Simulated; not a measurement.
# Equation of state of rhenium, simple cubic

The calculation used DFT, LDA (PW92), plane waves (420 eV) with PAW, scalar-relativistic. The PAW files were generated under PBE, with cores re-solved for the functional.

The cell is scaled uniformly from the relaxed one, with fractional coordinates and shape fixed. Energies are extrapolated to zero smearing, pressures are those at the given smearing. Magnetic state: spin not included.

| V (Å³/atom) | E − E₀ (meV/atom) | P (GPa) |
| --- | --- | --- |
| 14.412 | 260.0 | 48.77 |
| 15.067 | 104.1 | 28.64 |
| 15.722 | 22.3 | 12.45 |
| 16.377 | 0.1 | -0.58 |
| 17.032 | 25.8 | -11.07 |
| 17.687 | 89.9 | -19.51 |
| 18.343 | 185.1 | -26.27 |

Problem. Fit a third-order Birch-Murnaghan equation.

Solution. V₀ = 16.33 Å³/atom, B₀ = 295 GPa, B₀′ = 4.4.

Timing: 7 timed runs behind this needed 0.9 to 1.2 s of wall time each (median 0.95 s), on 2 threads of Arm Neoverse V1. The hosts were shared, so the times are rough. The program was a development build.
